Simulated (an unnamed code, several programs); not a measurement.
NaI (wurtzite) (it has left that coordination), relaxed with r2SCAN in the unnamed code (plane waves, PAW): the symmetry is P6_3/mmc (No. 194, hexagonal); a = 5.416 Å, c = 6.459 Å in the conventional setting, 41.03 Å³ an atom. Na is surrounded by 5 I at 3.13–3.23 Å; I is surrounded by 5 Na at 3.13–3.23 Å. The cell was then scaled with its shape and fractional coordinates held, which makes it stiffer than a relaxed compression. Note: simulated data, non-magnetic, for a generated structure that need not be the stable one.

| V (Å³/atom) | E (meV/atom) |
| --- | --- |
| 38.566 | 7.12 |
| 41.028 | 0.00 |
| 42.259 | 1.33 |
| 43.490 | 5.26 |

**Question.** Pass a cubic E = c₀ + c₁u + c₂u² + c₃u³, with u = V − 41.336 Å³, through these points.

**Answer.** c₀ = 0.06, c₁ = +0.507, c₂ = 0.980, c₃ = -0.0442 (meV and Å³).

**Question.** Where is the minimum, and what bulk modulus follows?

**Answer.** dE/du = 0 at u = -0.254, so V₀ = 41.08 Å³. B = V₀ d²E/dV² = 41.08 × (2c₂ + 6c₃u) = 41.08 × 2.028 = 83 meV/Å³, and 1 meV/Å³ is 0.16022 GPa: 13 GPa. A third-order Birch-Murnaghan fit to all five points gives 41.07 Å³ and 13 GPa.

**Question.** Predict the energy and the pressure at the withheld volume, 39.797 Å³.

**Answer.** With u = -1.539: E ≈ 1.76 meV and P = −dE/dV ≈ +0.45 GPa. The run gives 1.74 meV and, from its stress, +0.45 GPa.

Cost: 5 of the runs behind this (r2SCAN single point; inputs of 4 atoms) took 8.7 to 11 s of wall time each (median 9 s), on 2 threads of Arm Neoverse V1. Launch command: `dft run input.yaml --threads 2 --pin off --max-ram 2764MiB --backend cpu --events-out ev --progress --plain --runs-dir out`. The hosts were shared, and the unnamed code was a development build.
